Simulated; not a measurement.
Structure search for Ga3Bi2N3

Theory: DFT PBE, scalar-relativistic, plane waves, PAW. Settings: cutoff 420 eV, Γ-centred meshes spaced at most about 0.3 Å⁻¹, and about 0.25 Å⁻¹ or finer for metals (2π included), Gaussian smearing. No spin polarisation.

Formation energies are uncorrected and refer to the elements' standard structures at the same level (N₂ as a molecule).

These are static total energies at zero pressure. Only the structures computed here compete, so a lower one can exist. No dispersion correction is applied, so the spacing and binding between layers, chains or molecules are poorly described (P-62m at 24.3 Å³/atom, P-62m at 36.3 Å³/atom), and this can change margins and order among such cells. Spin–orbit coupling, which can matter for Bi, is left out. Kohn–Sham gaps at this level usually fall short of measured ones. The missing spin–orbit coupling can work the other way here.

Invented guesses were relaxed alike, and ends that match in structure were merged. ΔE counts from the first row. Coordination counts N atoms around Bi and Ga (those within 1.25 times the shortest such distance or 1.15 times the sum of covalent radii; the shortest distance is added where it is long for a bond; a slash parts the counts of unlike sites).

```tsv
#	reached from	type and space group	atoms	Å³/atom	coordination	ΔE (meV/atom)	gap on mesh (eV)
1	a relaxed cell, shaken at random and relaxed again	P-62m (No. 189)	8	24.3	Ga 3, Bi 2 from 3.7 Å	0	0.00
2	random cell	P-62m (No. 189)	8	36.3	Ga 3, Bi 1 from 4.1 Å	145	1.05
3	Mn3Fe3Ge2 type (P-6m2)	P-6m2 (No. 187)	8	16.2	Ga 4, Bi 6 from 2.8 Å/6 from 3.5 Å	653	0.00
```

The lowest: Space group P-62m (No. 189), hexagonal, a = 5.538 Å, c = 7.312 Å. Around Ga lie 3 N at 1.84–1.85 Å, 6 Ga at 3.19–3.20 Å, 3 N at 3.69–3.70 Å and 4 Bi at 4.10 Å; Bi is surrounded by 3 Bi at 3.20 Å, 2 N at 3.66 Å and 6 Ga at 4.10 Å; around N on a site of symmetry -62m lie 3 Ga at 1.84 Å; N on a site of symmetry -6 has 3 Ga at 1.85 Å, 6 N at 3.20 Å and 2 Bi at 3.66 Å. Its energy over the elements is +0.06 eV/atom. A positive value: parting into the elements would lower its energy. An observed structure of this formula, if there is one, may be missing.

```xyz
8
Lattice="5.5381 0.0000 0.0000 -2.7691 4.7962 0.0000 0.0000 0.0000 7.3116" Properties=species:S:1:pos:R:3 pbc="T T T"
Ga   -1.8492    3.2028    3.6558
Ga    3.6983    0.0000    3.6558
Ga    0.9199    1.5933    3.6558
Bi    2.7691    1.5987    0.0000
Bi    0.0000    3.1974    0.0000
N     0.0000    0.0000    3.6558
N     0.0000    3.1974    3.6558
N     2.7691    1.5987    3.6558
```

The second: Space group P-62m (No. 189), hexagonal, a = 5.567 Å, c = 10.828 Å. Around Ga lie 3 N at 1.86 Å; Bi has 1 Bi at 2.65 Å; N on a site of symmetry -6 is surrounded by 3 Ga at 1.86 Å; around N on a site of symmetry -62m lie 3 Ga at 1.86 Å. Counting N atoms around Bi and Ga, the first has Ga 3, Bi 2 from 3.7 Å and the second has Ga 3, Bi 1 from 4.1 Å. Cells relaxed within their symmetry can be saddle points. Some structure types and database cells were kept out of the candidates from the start, so a known form may be missing.
